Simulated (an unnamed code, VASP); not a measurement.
# SiC3: VASP beside the unnamed code

The input INCAR:

```
SYSTEM = SiC3
PREC = Accurate ; ENCUT = 600
EDIFF = 1E-7 ; ISMEAR = 0
SIGMA = 0.1 ; LREAL = .FALSE.
LASPH = .TRUE. ; NELM = 80
ALGO = Normal ; ISIF = 3
LWAVE = .FALSE. ; LCHARG = .FALSE.
GGA = PE ; IBRION = 2
NSW = 90 ; EDIFFG = -0.04
```

Contents of KPOINTS:

```
Automatic mesh
0
G
  6 6 4
  0 0 0
```

POSCAR

```
SiC3
1.0
    3.3598528600      0.0000000000      0.0000000000
    0.0000000000      3.3598528600      0.0000000000
    0.0000000000      0.0000000000      4.7515494800
Si C
1 3
Direct
    0.5000000000      0.5000000000      0.0000000000
    0.0000000000      0.5000000000      0.2500000000
    0.5000000000      0.0000000000      0.7500000000
    0.0000000000      0.0000000000      0.5000000000
```

Input for the unnamed code:

```yaml
crystal:
  lattice:
    - [3.35985286, 0.0, 0.0]
    - [0.0, 3.35985286, 0.0]
    - [0.0, 0.0, 4.75154948]
  atoms:
    - { symbol: Si, position: [0.5, 0.5, 0.0] }
    - { symbol: C, position: [0.0, 0.5, 0.25] }
    - { symbol: C, position: [0.5, 0.0, 0.75] }
    - { symbol: C, position: [0.0, 0.0, 0.5] }
basis:
  ecutwfc: 420
kpoints:
  mp_grid: { grid: [6, 6, 4] }
hamiltonian:
  xc: pbe
scf:
  occupations: { method: gaussian, width: 0.1 }
  lower_state_search: "off"
output:
  forces: true
  stress: true
  eigenvalues: true
relax:
  adjacent_minimum: "off"
  f_tol: 0.04
  max_steps: 70
  cell: { stress_tol: 0.4 }
```

Alike in both runs: task relaxation of cell and atoms; functional PBE; k mesh 6 × 6 × 4; occupations gaussian, width 0.1 eV; no spin polarisation.

|  | VASP | unnamed code |
| --- | --- | --- |
| version | VASP 6.6.1 | unnamed code |
| potentials or method | VASP PAW PBE potentials, release 64 (Si, C) | scalar-relativistic, plane waves, PAW |
| plane-wave cutoff (eV) | 600 | 420 |
| valence electrons in the cell | 16 | 16 |

The unnamed code gave:

| Item | Value |
| --- | --- |
| gap on the k mesh at the Fermi level, each at its own relaxed structure (eV) | 1.60 |
| relaxed volume (Å³/atom) | 8.09 |
| relaxed cell length with the largest relative difference (Å) | 4.112 |
| energy change over the relaxation (meV/atom) | -1255 |

Q: Estimate VASP's values.

A: gap on the k mesh at the Fermi level, each at its own relaxed structure (eV): 1.60; relaxed volume (Å³/atom): 8.07; relaxed cell length with the largest relative difference (Å): 4.109; energy change over the relaxation (meV/atom): -1259.

Caveats: the volume moved by over 15 % (VASP). A k mesh can miss the band edges. PBE gaps usually lie below the measured ones, often by a third to a half.

Run times:

|  | VASP | unnamed code |
| --- | --- | --- |
| wall time | not given | 6.3 s |
| run on | 1 core | 1 thread |
| processor | Intel Xeon 6975P-C | AMD EPYC 9B45 (Zen 5) |
| launch command | `mpirun -np 1 vasp_std > vasp.out` | `dft run input.yaml --threads 1 --pin off --max-ram 2560MiB --backend cpu --events-out ev --progress --plain --runs-dir out` |

Each time is that of a single run on a host shared with other jobs, which can slow it. The unnamed code's time covers its whole relaxation, of 9 steps. The unnamed code was a development build. These times show the scale of the cost.
